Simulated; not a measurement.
## O started in the widest void in β-Ga2O3, 121 atoms, charge −2 (first site at 0.500, 0.546, 0.500 in fractions of the cell)

All numbers come from an electronic-structure code (PAW, plane waves, no spin–orbit coupling) at the single k point (¼, ¼, ¼) without its symmetry partners. The atoms were relaxed with PBEsol in a fixed cell; other functionals are single points on those atoms unless said otherwise. The valence top and gap of the host come from its small cell on a dense mesh, with the band extrema sought between the mesh points, lined up by the mean potential, PBEsol gap 2.22 eV, HSE06 gap 4.12 eV. The charge correction uses an assumed dielectric constant of 10.2.

Cell: a = 12.277 Å, b = 9.142 Å, c = 11.621 Å, α = 90.00°, β = 103.72°, γ = 90.00°.

Nearest atoms after relaxation, from the placed atom (for vacancies from the middle of the vacant sites): Ga at 1.88 Å, Ga at 1.89 Å, Ga at 2.01 Å, Ga at 2.04 Å, O at 2.33 Å, O at 2.37 Å, O at 2.42 Å, O at 2.57 Å.

Chemical potentials μ are those of reference phases of the elements at zero temperature by the same functional (the usual solids, diamond for C, grey Sn, and the molecules H2, N2, O2, F2, Cl2, Br2 and S8).

| functional | E(defect) − E(host) − Σ nμ + q·E_VBM (eV) | monopole (eV) | alignment (eV) | formation energy at E_F = VBM (eV) | moment (μB) | wall time, shared host |
| --- | --- | --- | --- | --- | --- | --- |
| PBEsol | 5.80 | 0.73 | -0.18 | 6.35 | 0 (no spin) | 110 s on NVIDIA H100 (relaxation) |

Question: Estimate the formation energy and moment that HSE06 gives on these atoms.

Answer: 9.22 eV at E_F = VBM (8.66 eV before the monopole term 0.73 eV and the alignment -0.17 eV), moment 0 (no spin).

HSE06 one-electron levels near the gap (the ten most localised at most), from the host's valence top, not corrected for the charge's images:

| level (eV) | spin | filling | atoms sharing it | element of the atom with most weight |
| --- | --- | --- | --- | --- |
| -0.27 | both | 2.00 | 33.2 | O |
| -0.22 | both | 2.00 | 20.4 | O |
| -0.14 | both | 2.00 | 30.4 | O |
| -0.11 | both | 2.00 | 32.5 | O |
| -0.03 | both | 2.00 | 23.9 | O |
| 0.03 | both | 2.00 | 18.6 | O |
| 0.09 | both | 2.00 | 21.8 | O |
| 0.25 | both | 2.00 | 9.2 | O |
| 0.41 | both | 2.00 | 5.7 | O |
| 1.16 | both | 2.00 | 4.2 | O |

All elements are taken at their own reference at once; growth conditions shift these energies, within the limits that competing phases set.

One k point and a cell of this size can leave errors of several tenths of an eV in such numbers.
